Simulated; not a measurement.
Crystal: CrN.

```
CELL_PARAMETERS angstrom
2.50869 0.00000 0.00000
0.00000 2.50869 0.00000
0.00000 0.00000 2.50869
ATOMIC_POSITIONS crystal
Cr 0.50000 0.50000 0.50000
N 0.00000 0.00000 0.00000
```

The cell was built by a generator and needn't be a form met in nature.

Base run:

* Program: an electronic-structure code
* Functional: PBE
* Potentials or basis: built-in PAW
* Cutoff: 420 eV (not typed: the program's choice for these potentials)
* k mesh: 11 × 11 × 11
* Occupations: fermi-dirac, width 0.05 eV
* Spin: no spin polarisation

Its results: band gap on the k mesh none (metal or under the smearing width); pressure -5.0 GPa.

Task: The run is repeated on the same cell with these changes: spin from no spin polarisation to collinear spin, random start. What comes out?

Result: Band gap on the k mesh none (metal or under the smearing width); pressure -0.2 GPa; net moment -0.86 μB per cell; site moments Cr -0.88; N +0.13 μB.

Caveats: a cell with one magnetic atom can't hold antiferromagnetic order, which such compounds often take (some runs).

Cost: of two timed runs behind this (PBE single point; inputs of 2 atoms), the shorter took 0.75 s of wall time and the longer 1.9 s, on 2 threads of Arm Neoverse V2. The hosts were shared with other jobs. The program was a development build.
